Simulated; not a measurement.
A run on B4Sb3P as one 8-atom ordering (Amm2) on the zincblende lattice left the output below. The geometry is the r2SCAN minimum.

The cell given to it:
```cif
data_structure
_symmetry_space_group_name_H-M 'P 1'
_symmetry_Int_Tables_number 1
_cell_length_a 3.5909
_cell_length_b 6.2241
_cell_length_c 6.2241
_cell_angle_alpha 70.436
_cell_angle_beta 90.000
_cell_angle_gamma 90.000
_cell_volume 131.08
loop_
_atom_site_label
_atom_site_type_symbol
_atom_site_fract_x
_atom_site_fract_y
_atom_site_fract_z
_atom_site_occupancy
P1 P 0.00000 0.00262 0.00262 1
Sb1 Sb 0.50000 0.00229 0.49682 1
Sb2 Sb 0.50000 0.49682 0.00229 1
Sb3 Sb 0.00000 0.49967 0.49967 1
B1 B 0.50000 0.89082 0.89082 1
B2 B 0.00000 0.88573 0.34670 1
B3 B 0.00000 0.34670 0.88573 1
B4 B 0.50000 0.37535 0.37535 1
```

The output, standing remarks left out:
```
scf.n_extra_bands = 12 over 62 filled bands (N_el = 62.0): the run solves 74 bands
Pseudopotential: P, paw_fr, valence charge 5, recommended cutoff 420 eV (normal)
Pseudopotential: Sb, paw_fr, valence charge 15, recommended cutoff 420 eV (normal)
Pseudopotential: B, paw_fr, valence charge 3, recommended cutoff 420 eV (normal)
Functional definition: PBE
Crystal: 8 atoms, lattice volume = 131.080 Å³
Basis set: ecut = 420 eV, 2527 PW (Γ)
Bands: 74, of which v1, the nominal top of the filled ones, is band 62 counted from 1 (61 counted from 0)
Symmetry: 4 space group operations + 4 with time reversal
Magnetic group: BNS 38.188 (UNI 286)
k-points: 35 of 128 (time reversal used)
preconditioner: auto → Resta (q_TF=auto, 2.408 Å⁻¹)  ε∞=5.1  [insulator: Δε(μ)=1.456 eV  σ=0.020 eV  ℏωp=18.3 eV]
SCF 1 converged in 9 iterations: F = -20837.816319 eV  dr2 = 2.85e-8
SCF converged after 9 iterations
Free energy (F): -20837.816319 eV
Fermi energy:    10.831957 eV
--- Forces (eV/Å), atoms counted from 1 ---
  atom   1  P       0.00000      0.00000    -0.03662
  atom   2  Sb      0.00000    -0.06578    -0.00342
  atom   3  Sb      0.00000      0.06578    -0.00342
  atom   4  Sb      0.00000      0.00000      0.05535
  atom   5  B       0.00000      0.00000      0.08037
  atom   6  B       0.00000      0.05604    -0.04886
  atom   7  B       0.00000    -0.05604    -0.04886
  atom   8  B       0.00000      0.00000      0.00543
--- Stress (GPa, compression-positive) ---
        1.232280       0.000000       0.000000
        0.000000       1.370772       0.000000
        0.000000       0.000000       1.380970
  P = ⅓ Tr σ = 1.3280 GPa (13.280 kbar)
--- Band table (eV; the first three rows and the last of 35) ---
  k-point 0: bands = […, 9.2467, 9.2467, 10.2267, 10.2267, 10.4834, 10.4834, 10.6067, 10.6067, 11.1557, 11.1557, 11.5525, 11.5525, 12.2107, 12.2107, …]
  k-point 1: bands = […, 8.6847, 8.7330, 9.1599, 9.1653, 10.0188, 10.0207, 10.2449, 10.2508, 11.3668, 11.3773, 12.2915, 12.3020, 12.7049, 12.7520, …]
  k-point 2: bands = […, 8.8167, 8.8167, 9.2990, 9.2990, 9.5946, 9.5946, 9.8519, 9.8519, 11.5983, 11.5983, 12.6074, 12.6074, 12.7347, 12.7347, …]
  k-point 34: bands = […, 8.3144, 8.3144, 8.7312, 8.7312, 8.8368, 8.8368, 9.2540, 9.2540, 11.0592, 11.0592, 11.3125, 11.3125, 11.6116, 11.6116, …]
```

Levels at the listed points, from bands.tsv (eV from the Fermi energy, bands near the gap, counted from 0):
```tsv
# k_distance	band_52	band_53	band_54	band_55	band_56	band_57	band_58	band_59	band_60	band_61	band_62	band_63	band_64	band_65	band_66	band_67	band_68	band_69
# fermi_ev = 10.831957
# [0, 0, 0] at k_distance = 0.000000
# [0, 0.5, 0.5] at k_distance = 0.617827
# [0, 0.6254291943, 0.3745708057] at k_distance = 0.837389
# [0, 0.3745708057, -0.3745708057] at k_distance = 1.593637
# [0.5, 0, 0] at k_distance = 2.686948
# [0.5, 0.3745708057, -0.3745708057] at k_distance = 3.342629
# [0.5, 0.6254291943, 0.3745708057] at k_distance = 4.098877
# [0.5, 0.5, 0.5] at k_distance = 4.318439
# [0, 0.5, 0] at k_distance = 5.344281
# levels_relative_to = fermi_ev
0.000	-2.075	-2.075	-1.585	-1.585	-0.605	-0.605	-0.349	-0.349	-0.225	-0.225	0.324	0.324	0.721	0.721	1.379	1.379	1.766	1.766
0.618	-3.308	-3.308	-2.643	-2.643	-2.367	-2.367	-2.186	-2.186	-1.791	-1.791	0.528	0.528	0.957	0.957	2.101	2.101	3.105	3.105
0.837	-3.157	-2.955	-2.853	-2.664	-2.618	-2.593	-2.341	-2.308	-1.272	-1.257	0.905	0.918	1.633	1.695	2.107	2.156	3.190	3.215
1.594	-3.157	-2.955	-2.853	-2.664	-2.618	-2.593	-2.341	-2.308	-1.272	-1.257	0.905	0.918	1.633	1.695	2.107	2.156	3.190	3.215
2.687	-5.152	-5.152	-5.057	-5.057	-4.861	-4.861	-2.739	-2.739	-1.798	-1.798	1.953	1.953	3.089	3.089	3.689	3.689	3.900	3.900
3.343	-4.095	-3.873	-3.380	-3.306	-2.768	-2.631	-2.373	-2.351	-2.279	-2.240	0.681	0.715	0.749	0.756	1.239	1.255	1.585	1.586
4.099	-4.095	-3.873	-3.380	-3.306	-2.768	-2.631	-2.373	-2.351	-2.279	-2.240	0.681	0.715	0.749	0.756	1.239	1.255	1.585	1.586
4.318	-3.856	-3.856	-2.518	-2.518	-2.101	-2.101	-1.995	-1.995	-1.578	-1.578	0.227	0.227	0.481	0.481	0.780	0.780	0.986	0.986
5.344	-3.049	-3.049	-2.015	-2.015	-1.533	-1.533	-1.237	-1.237	-0.980	-0.980	0.766	0.766	1.775	1.775	1.903	1.903	2.567	2.567
```
In order the rows are Γ, Y, C₀, Σ₀, Z, A₀, E₀, T, S.

Question: Write the input file that gave this output.

Answer:
```yaml
crystal:
  # lattice and atoms as above
kpoints:
  mp_grid: { grid: [8, 4, 4] }
  band_path:
    path:
      - [0.0, 0.0, 0.0]
      - [0.0, 0.5, 0.5]
      - [0.0, 0.6254291943, 0.3745708057]
      - [0.0, 0.3745708057, -0.3745708057]
      - [0.5, 0.0, 0.0]
      - [0.5, 0.3745708057, -0.3745708057]
      - [0.5, 0.6254291943, 0.3745708057]
      - [0.5, 0.5, 0.5]
      - [0.0, 0.5, 0.0]
    npoints: 1
hamiltonian:
  xc: pbe
scf:
  occupations: { method: fermi_dirac, width: 0.02 }
  n_extra_bands: 12
magnetization:
  noncollinear: true
  spin_orbit: true
output:
  forces: true
  stress: true
  eigenvalues: true
```
Each band holds one electron and the count is doubled, so the run is non-collinear with spin-orbit coupling. A single point prints forces and stress when the output block asks for them. Keys that only write grids to files are left aside. Keys that aren't typed take their defaults; thresholds and the kind of smearing can't be read off these lines.

Command: `dft run input.yaml --threads 4 --pin off --max-ram 6451MiB --backend cpu --events-out ev --progress --plain --runs-dir out`. Wall time 110 s on 4 threads of AMD EPYC (Zen 3) (shared host), load about 0.9 per core; peak host memory 1.5 GiB.

Simulation only: non-magnetic, and no claim that this is the phase found in nature.
